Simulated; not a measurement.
The cell is CaSe in the CsCl structure; cell and atoms were relaxed with r2SCAN. The symmetry is Pm-3m (No. 221, cubic); conventional cell a = 3.635 Å, 24.01 Å³ an atom. Ca has 8 Se at 3.15 Å; Se has 8 Ca at 3.15 Å.

```xyz
2
Lattice="3.6348 0.0000 0.0000 0.0000 3.6348 0.0000 0.0000 0.0000 3.6348" Properties=species:S:1:pos:R:3 pbc="T T T"
Ca    0.0000    0.0000    0.0000
Se    1.8174    1.8174    1.8174
```

5 runs of a PAW code on this cell differ in the functional (and in the settings that go with it). Levels are in eV from each run's valence top; v1 is the last filled band, c1 the first empty one.

Run A, mean stress -3.9 GPa (compression positive):

| point | v5 | v3 | v1 | c1 | c2 | c3 |
| --- | --- | --- | --- | --- | --- | --- |
| Γ | -22.09 | -0.87 | -0.87 | 0.96 | 0.96 | 1.84 |
| X | -22.07 | -4.95 | -1.06 | 1.86 | 4.47 | 4.54 |
| M | -22.05 | -3.56 | 0.00 | 0.62 | 2.81 | 3.08 |
| R | -22.21 | -3.71 | -3.71 | 3.75 | 3.75 | 3.75 |

Run B, mean stress 0.0 GPa (compression positive):

| point | v5 | v3 | v1 | c1 | c2 | c3 |
| --- | --- | --- | --- | --- | --- | --- |
| Γ | -23.06 | -0.89 | -0.89 | 1.52 | 1.52 | 2.89 |
| X | -23.04 | -4.96 | -1.04 | 2.49 | 5.13 | 5.27 |
| M | -23.03 | -3.64 | 0.00 | 1.24 | 3.48 | 3.62 |
| R | -23.17 | -3.76 | -3.76 | 4.38 | 4.38 | 4.38 |

Run C, mean stress +0.1 GPa (compression positive):

| point | v5 | v3 | v1 | c1 | c2 | c3 |
| --- | --- | --- | --- | --- | --- | --- |
| Γ | -24.07 | -0.98 | -0.98 | 2.01 | 2.01 | 2.90 |
| X | -24.05 | -5.40 | -1.09 | 3.17 | 5.48 | 6.11 |
| M | -24.04 | -3.95 | 0.00 | 1.54 | 4.06 | 4.35 |
| R | -24.19 | -4.03 | -4.03 | 4.58 | 4.58 | 4.58 |

Run D, mean stress +0.1 GPa (compression positive):

| point | v5 | v3 | v1 | c1 | c2 | c3 |
| --- | --- | --- | --- | --- | --- | --- |
| Γ | -24.17 | -0.99 | -0.99 | 2.67 | 2.67 | 3.54 |
| X | -24.15 | -5.49 | -1.13 | 3.87 | 6.15 | 6.83 |
| M | -24.14 | -4.01 | 0.00 | 2.21 | 4.74 | 5.05 |
| R | -24.29 | -4.10 | -4.10 | 5.27 | 5.27 | 5.27 |

Run E, mean stress -0.1 GPa (compression positive):

| point | v5 | v3 | v1 | c1 | c2 | c3 |
| --- | --- | --- | --- | --- | --- | --- |
| Γ | -23.72 | -0.93 | -0.93 | 2.09 | 2.09 | 3.34 |
| X | -23.70 | -5.18 | -1.07 | 3.16 | 5.86 | 5.94 |
| M | -23.69 | -3.81 | 0.00 | 1.75 | 4.12 | 4.31 |
| R | -23.83 | -3.92 | -3.92 | 4.87 | 4.87 | 4.87 |

Q: Match the runs to LDA, r2SCAN, r2SCANh, HSE06, PBE0.

A: A is LDA, B is r2SCAN, C is HSE06, D is PBE0, E is r2SCANh. In order of the gap: LDA 0.62, r2SCAN 1.24, HSE06 1.54, r2SCANh 1.75, PBE0 2.21 eV.

Values at 0 K without nuclear motion; spin polarisation is off, and the phase may be a hypothetical one.

Spin-orbit coupling is left out.

The stress of a hybrid is loosely converged in these runs.

The meshes of the hybrids are coarse, so their gaps aren't converged to the digits shown.

Cost: 8 timed runs behind this (inputs of 2 atoms) took 1 to 60 s of wall time each (median 3.4 s), on 2 threads of Arm Neoverse V2. Among them: LDA single point, 1 s; PBE band structure, 1.5 s; r2SCAN single point, 2.5 s; r2SCAN relaxation, 4.3 s; HSE06 single point, 38 s; r2SCANh single point, 60 s. Launch command: `dft run input.yaml --threads 2 --pin off --max-ram 2211MiB --backend cpu --events-out ev --progress --plain --runs-dir out`. Each time covers all that its run computed. The hosts were shared, so the times are rough. The program was a development build.
